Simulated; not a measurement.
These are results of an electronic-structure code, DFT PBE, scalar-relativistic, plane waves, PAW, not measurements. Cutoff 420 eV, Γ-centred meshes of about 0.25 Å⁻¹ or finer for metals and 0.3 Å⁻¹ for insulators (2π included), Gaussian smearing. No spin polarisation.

These relaxed cells of Cd₃SO₂ both derive from the zinc-blende structure, more or less distorted, and differ in how S and O are arranged on its sites.

Cell 1.

Space group Imm2 (No. 44). a = 3.814 Å, b = 11.489 Å, c = 5.326 Å, α = 90.00°, β = 90.00°, γ = 90.00°
```json
{"atom": "Cd", "site": "4d", "symmetry": "m..", "x": "0.0000", "y": "0.1837", "z": "0.2770"}
{"atom": "Cd", "site": "2b", "symmetry": "mm2", "x": "0.5000", "y": "0.0000", "z": "0.6915"}
{"atom": "S", "site": "2a", "symmetry": "mm2", "x": "0.0000", "y": "0.0000", "z": "0.0058"}
{"atom": "O", "site": "4d", "symmetry": "m..", "x": "0.5000", "y": "0.1718", "z": "0.4994"}
```

Cell 2.

Space group P3m1 (No. 156). a = 3.794 Å, b = 3.794 Å, c = 9.432 Å, α = 90.00°, β = 90.00°, γ = 120.00°
| atom | site | symmetry | x | y | z |
| --- | --- | --- | --- | --- | --- |
| Cd | 1c | 3m. | 0.6667 | 0.3333 | 0.8833 |
| Cd | 1a | 3m. | 0.0000 | 0.0000 | 0.2790 |
| Cd | 1b | 3m. | 0.3333 | 0.6667 | 0.5824 |
| S | 1a | 3m. | 0.0000 | 0.0000 | 0.0083 |
| O | 1c | 3m. | 0.6667 | 0.3333 | 0.6497 |
| O | 1b | 3m. | 0.3333 | 0.6667 | 0.3473 |

Task: Which ordering is lower in energy, and by how much?

Result: Cell 1 (Imm2) is lower; cell 2 (P3m1) lies 44 meV/atom higher. Cell 1, 19.4 Å³/atom, no gap on its mesh: Cd on a site of symmetry m is surrounded by 3 O at 2.22–2.25 Å and 1 S at 2.56 Å; around Cd on a site of symmetry mm2 lie 2 O at 2.22 Å and 2 S at 2.54 Å; S is surrounded by 4 Cd at 2.54–2.56 Å; O is surrounded by 4 Cd at 2.22–2.25 Å. Cell 2, 19.6 Å³/atom, no gap on its mesh: around Cd on its first site lie 1 O at 2.20 Å and 3 S at 2.49 Å; Cd on its second site is surrounded by 3 O at 2.28 Å and 1 S at 2.55 Å; S is surrounded by 4 Cd at 2.49–2.55 Å; O on its first site is surrounded by 4 Cd at 2.20–2.28 Å; 2 more sites not described. Another cell of the search lies lower still, by 22 meV/atom.

The zero gap of Imm2, P3m1 may come from the functional, which often closes small gaps. Trial moments fell under 0.15 μB along the way in Imm2 and P3m1; another start might hold them. With atoms moved at random, cell 2 came back. Cell 1 had no clear such test and can be a saddle point. Other orderings may lie lower.

Wall-clock times, where recorded: PBE single point (4 runs, 6 atoms), 20 to 61 s each; PBE cell relaxation (3 runs, 6 to 12 atoms), 79 s to 7.3 min each. They ran on one thread of Intel Xeon Platinum 8375C (Ice Lake). Launch command: `dft run input.yaml --threads 1 --pin off --max-ram 2560MiB --backend cpu --events-out ev --progress --plain --runs-dir out`. Each time covers all that its run computed. The hosts were shared, so the times are rough. The program was a development build.
